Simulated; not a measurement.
## An In vacancy in bixbyite In2O3, 79 atoms, charge −2

Computed with DFT, PBEsol, PAW, plane waves.

Command:

```sh
dft run in.yaml --threads 8 --pin off --max-ram 118750MiB --runs-dir r --events-out ev --progress --plain --backend cuda --devices 0,
```

The input less its lattice and atoms (starting moments on atoms near the defect: 1 μB in all):

```yaml
crystal:
  symmetry: { detect: false }
kpoints:
  mp_grid: { grid: [1, 1, 1], shift: [0.25, 0.25, 0.25] }
hamiltonian:
  xc: pbesol
total_charge: -2
magnetization:
  spin_polarized: true
scf:
  occupations: { method: fermi_dirac, width: 0.01 }
relax:
  f_tol: 0.03
  max_steps: 80
  escape_saddle: false
  adjacent_minimum: "off"
output:
  forces: true
  eigenvalues: true
  populations: true
  charged_corrections: { epsilon: 9 }
```

Start:

```
In O
1.0
    10.16144    0.00000    0.00000
     0.00000   10.16144    0.00000
     0.00000    0.00000   10.16144
In O
31 48
Direct
  0.24990 0.25031 0.25304
  0.46989 0.00005 0.24913
  0.03085 0.00152 0.75437
  0.25095 0.46497 0.00117
  0.75408 0.03606 0.99623
  0.99936 0.24910 0.46514
  0.99923 0.75144 0.03658
  0.03165 0.49800 0.25091
  0.24761 0.03548 0.49959
  0.49737 0.25041 0.03297
  0.75084 0.53465 0.00064
  0.25050 0.96431 0.99895
  0.49784 0.25110 0.53298
  0.53236 0.99966 0.74820
  0.96426 0.00634 0.25366
  0.75080 0.25156 0.25200
  0.75141 0.46794 0.50020
  0.24733 0.53312 0.49919
  0.99866 0.74867 0.53506
  0.00166 0.24971 0.96726
  0.24845 0.74946 0.24821
  0.50036 0.74955 0.46486
  0.24744 0.25023 0.74790
  0.46530 0.50017 0.75165
  0.75282 0.74844 0.74823
  0.24951 0.75512 0.75423
  0.74877 0.74688 0.24872
  0.75013 0.24851 0.75190
  0.96608 0.50047 0.74726
  0.74905 0.96396 0.49985
  0.49885 0.75193 0.96138
  0.39128 0.15218 0.38052
  0.61007 0.34416 0.37864
  0.10574 0.15506 0.61804
  0.38033 0.39144 0.14785
  0.38342 0.61277 0.34320
  0.61558 0.10675 0.15539
  0.15087 0.38322 0.39007
  0.34418 0.38287 0.60971
  0.15366 0.61683 0.10921
  0.10844 0.34291 0.11764
  0.11357 0.10795 0.34806
  0.34159 0.11641 0.10815
  0.61186 0.65763 0.12007
  0.38816 0.85018 0.11993
  0.84557 0.88220 0.11042
  0.65217 0.38369 0.11209
  0.88251 0.11086 0.84626
  0.65644 0.11528 0.60704
  0.84644 0.11486 0.38876
  0.38076 0.11070 0.65079
  0.88995 0.34748 0.61946
  0.88990 0.15549 0.11944
  0.88394 0.39025 0.34727
  0.88204 0.61255 0.15492
  0.11153 0.84618 0.88084
  0.12180 0.60661 0.65382
  0.11588 0.38655 0.84918
  0.10819 0.65360 0.38183
  0.61941 0.88698 0.34791
  0.11770 0.88944 0.15573
  0.34537 0.88386 0.39117
  0.15016 0.88094 0.60807
  0.34556 0.61664 0.88830
  0.38983 0.34332 0.87819
  0.60577 0.15446 0.88279
  0.15351 0.11956 0.89427
  0.88867 0.65496 0.88189
  0.88061 0.89351 0.65628
  0.65431 0.88075 0.89292
  0.60956 0.84499 0.61727
  0.38955 0.65481 0.61543
  0.89401 0.84814 0.38193
  0.62173 0.60854 0.84272
  0.61870 0.38887 0.65409
  0.38285 0.89066 0.84694
  0.84759 0.61783 0.61119
  0.65527 0.61750 0.38955
  0.84870 0.37998 0.89079
```

Steps:

```csv
step,energy less the first (eV),largest force component (eV/Å)
start,0.000,1.859
1,-1.699,0.384
2,-1.849,0.178
3,-1.878,0.059
4,-1.880,0.023
```

End:

```
In O
1.0
    10.16144    0.00000    0.00000
     0.00000   10.16144    0.00000
     0.00000    0.00000   10.16144
In O
31 48
Cartesian
  2.5516 2.5624 2.5470
  4.7238 10.1608 2.5405
  0.3292 10.1609 7.6202
  2.5567 4.7323 0.0212
  7.5990 0.3501 0.0152
  10.1375 2.5425 4.7267
  10.1377 7.6197 0.3552
  0.3414 5.0804 2.5403
  2.5313 0.3465 5.0748
  5.0826 2.5939 0.3830
  7.5759 5.4473 0.0359
  2.5300 9.8127 0.0040
  5.0925 2.5370 5.4194
  5.4280 10.1610 7.6201
  9.8013 10.1613 2.5408
  7.5818 2.5838 2.5360
  7.5728 4.7229 5.0400
  2.5567 5.4315 5.0561
  10.1363 7.6084 5.4197
  10.1366 2.5518 9.8211
  2.5513 7.5982 2.5355
  5.0911 7.5605 4.6935
  2.5361 2.5431 7.6174
  4.7181 5.0811 7.6199
  7.6007 7.6063 7.6002
  2.5377 7.6182 7.6205
  7.5831 7.5737 2.5514
  7.5996 2.5559 7.6382
  9.8115 5.0808 7.6212
  7.5989 9.8111 5.0649
  5.0922 7.6253 9.8216
  3.9459 1.5606 3.8896
  6.3254 3.3612 3.9978
  1.1070 1.5670 6.2764
  3.8164 3.9112 1.5250
  3.8206 6.2469 3.5500
  6.2617 1.1004 1.5728
  1.5623 3.8791 3.9754
  3.4976 3.8768 6.1889
  1.5618 6.2814 1.1043
  1.0757 3.5075 1.2028
  1.1958 1.1248 3.5020
  3.4989 1.1836 1.1161
  6.3261 6.8008 1.0830
  3.9439 8.6000 1.1892
  8.5984 8.9781 1.1218
  6.7672 3.7545 0.9483
  8.9551 1.1222 8.5952
  6.6609 1.1766 6.2328
  8.5999 1.1841 3.9587
  3.8760 1.1161 6.6491
  9.0327 3.5031 6.2795
  9.0339 1.5692 1.2010
  8.9848 3.9644 3.5025
  8.9851 6.1977 1.5773
  1.1067 8.5928 8.9647
  1.2042 6.1947 6.6461
  1.2000 3.9649 8.5962
  1.0747 6.6518 3.8766
  6.2624 9.0651 3.5048
  1.1948 9.0362 1.5781
  3.5011 8.9751 3.9640
  1.5564 8.9634 6.1995
  3.4995 6.2846 9.0486
  3.9610 3.5049 8.9377
  6.1752 1.5713 8.9756
  1.5570 1.1974 9.0417
  9.0348 6.6600 8.9630
  8.9545 9.0403 6.6473
  6.6615 8.9848 9.0095
  6.1736 8.5921 6.2673
  3.9636 6.6568 6.2995
  9.0379 8.5976 3.8803
  6.2624 6.2013 8.5503
  6.2607 3.9621 6.6905
  3.8760 9.0459 8.5916
  8.6094 6.2535 6.2203
  6.7849 6.4236 4.1457
  8.6023 3.9062 9.0295
```

Self-consistency was reached.

Time: 14 s of wall time on one NVIDIA GB300 with 8 processor threads, on a host shared with other runs; peak host memory 2.2 GiB.

Problem. How much energy did the relaxation gain, and which atom moved most?

Solution. 1.88 eV in 4 steps, from a start with small random displacements; atom 47 (O) moved 0.28 Å, the median atom 0.04 Å (drift of the whole cell removed).

The moment started at 1 μB and ended at 1.0 μB; no other spin state is shown. The one k point has no symmetry partners, which can distort the end along one axis.
